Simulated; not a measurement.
Method: PBE, with U_eff = 3.07 eV on Os d (all-electron-ortho-atomic projectors), no spin polarisation; PAW, plane waves to 420 eV, 9×9×9 Γ-centred mesh, fermi-dirac occupations (width 0.0278 eV), atoms fixed.

Computed maps in the lattice plane spanned by a (left to right, 4.10 Å, 12 points from zero) and b (bottom to top, 4.10 Å, 12 points from zero), 90° apart, at height 0.500 along c. The fields are smooth PAW ones with compensation charges, not the true ones near nuclei.

Valence density. Digits on a logarithmic scale: 0 up to 0.03 e/Å³, each further digit a factor of 1.6, 9 from 1.3 e/Å³ up:
```
689998666666
799999765556
799999765556
799999765556
689998666666
667776667776
666666689998
765556799999
765556799999
765556799999
666666689998
667776667776
```

**Question.** The cell is YSi₂Os₂. Which atoms lie within 0.2 Å of this plane, and where (fractions of a and b)?

**Answer.** Os at (0.75, 0.25), Os at (0.25, 0.75). The whole cell:
```
Si Os Y
1.0
     0.00000    4.10010    0.00000
     4.10010    0.00000    0.00000
     2.05005    2.05005   -4.86399
Si Os Y
2 2 1
Direct
  0.37500 0.37500 0.25000
  0.62500 0.62500 0.75000
  0.75000 0.25000 0.50000
  0.25000 0.75000 0.50000
  0.00000 0.00000 0.00000
```

Origin: a known structure type with other elements, at an estimated volume, so it need not be a known compound. Caveats: a Hubbard term without moments, so a magnetic state may lie lower.

Run time: the run behind this (5 atoms in its input) took 75 s of wall time on one thread (processor not recorded). The program was a development build.
